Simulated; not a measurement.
## WC-type SrTe

Level of theory: DFT, PBE, scalar-relativistic, no spin polarisation; plane waves to 420 eV with PAW datasets, Γ-centred 10×10×8 mesh, 0.05 eV Gaussian smearing. The datasets are the program's generated set soft_2.

```xyz
2
Lattice="4.5907 0.0000 0.0000 -2.2953 3.9756 0.0000 0.0000 0.0000 4.2200" Properties=species:S:1:pos:R:3 pbc="T T T"
Sr    0.0000    0.0000    0.0000
Te    2.2953    1.3252    2.1100
```

This is a trial structure: the heavier alkaline earths' oxides and chalcogenides take the rock-salt structure.

The cell is relaxed to zero pressure at this level.

Elastic constants come from the stress of slightly strained cells with relaxed atoms, in GPa, Voigt order xx, yy, zz, yz, xz, xy in the Cartesian frame of the vectors above.

```
49 22 13  0  0  0
22 49 13  0  0  0
13 13 88  0  0  0
 0  0  0 14  0  0
 0  0  0  0 14  0
 0  0  0  0  0 14
```

Q: Is the crystal mechanically stable, and what are its polycrystalline moduli?

A: Stable against homogeneous strain: the smallest eigenvalue of the tensor is 13.6 GPa. Hill averages: K = 31 GPa, G = 16.6 GPa, E = 42 GPa, ν = 0.27.

The equation of state, an independent route, gives B0 = 30 GPa; its match is the Reuss value, 30 GPa, which holds for uniform pressure.

It ran for 2.2 min on 2 threads of Arm Neoverse V2, with other jobs on the host, peak memory 0.62 GiB.

 Scalar-relativistic only: spin–orbit splittings of the heavy atoms' levels are missing.
